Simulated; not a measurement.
# YbGe₂Rh₂, a strained cell with displaced atoms

```
Ge Yb Rh
1.0
     0.00973    4.13212   -0.03560
     4.27226    0.00973    0.01908
     2.11736    2.11504   -5.04654
Ge Yb Rh
2 1 2
Direct
  0.37115 0.40577 0.25536
  0.66872 0.62626 0.70751
  0.05116 0.01106 0.96609
  0.76809 0.22335 0.45683
  0.31788 0.79602 0.43142
```

Method: PBE, collinear spin; PAW, plane waves to 420 eV, 5×5×4 (shifted by 0.5, 0.5, 0 steps) mesh, fermi-dirac occupations (width 0.1 eV), atoms fixed.

The state carries no moments; the state need not be the lowest.

Stress: The pressure is 8.9 GPa (compression positive), so with the atoms held at these fractions the cell would first expand; the forces are large, so a full relaxation may end otherwise. The principal stresses 5.9, 8.6, 12.2 GPa differ, so its shape would change too.
Formation energy: -0.62 eV an atom against the elements' usual phases (free molecules for gases, crystals otherwise, with no correction for O₂ or N₂), so it is bound against them; other compounds may still compete. Relaxing would lower it.
Forces: The largest is on Ge1: 3.63 eV/Å, components (-1.81, 0.15, 3.14). It makes 143° with the line to a nearest neighbour, Rh5 at 2.23 Å, pointing away from it.
Contacts: Ge–Rh at 2.23 Å: least valence density 0.70 e/Å³ and ELF 0.39 there. Rh–Rh at 2.69 Å: least valence density 0.39 e/Å³ and ELF 0.30 there. Ge–Ge at 2.77 Å: least valence density 0.29 e/Å³ and ELF 0.57 there. Both are smooth PAW fields, read partly inside the augmentation spheres.
At the Fermi level: It is a metal, with about 3.8 states/eV a cell as the mean within 0.25 eV of the Fermi level, mostly Rh d (35 %), Yb f (25 %) and Ge p (20 %).
Charges: Bader charges in e: Yb +1.45, Ge -0.15 to +0.12, Rh -0.71. In the mean Yb gives up most and Rh takes most.

Origin: a strained cell with displaced atoms, so it need not be a known compound. Caveats: the input typed no starting moments; the k mesh is coarse if the cell is a metal; atoms or cell far from equilibrium; f levels without a U or exact exchange are poorly placed.

Run time: the run behind this (5 atoms in its input) needed 1.8 min of wall time on one thread (processor not recorded). The program was a development build.
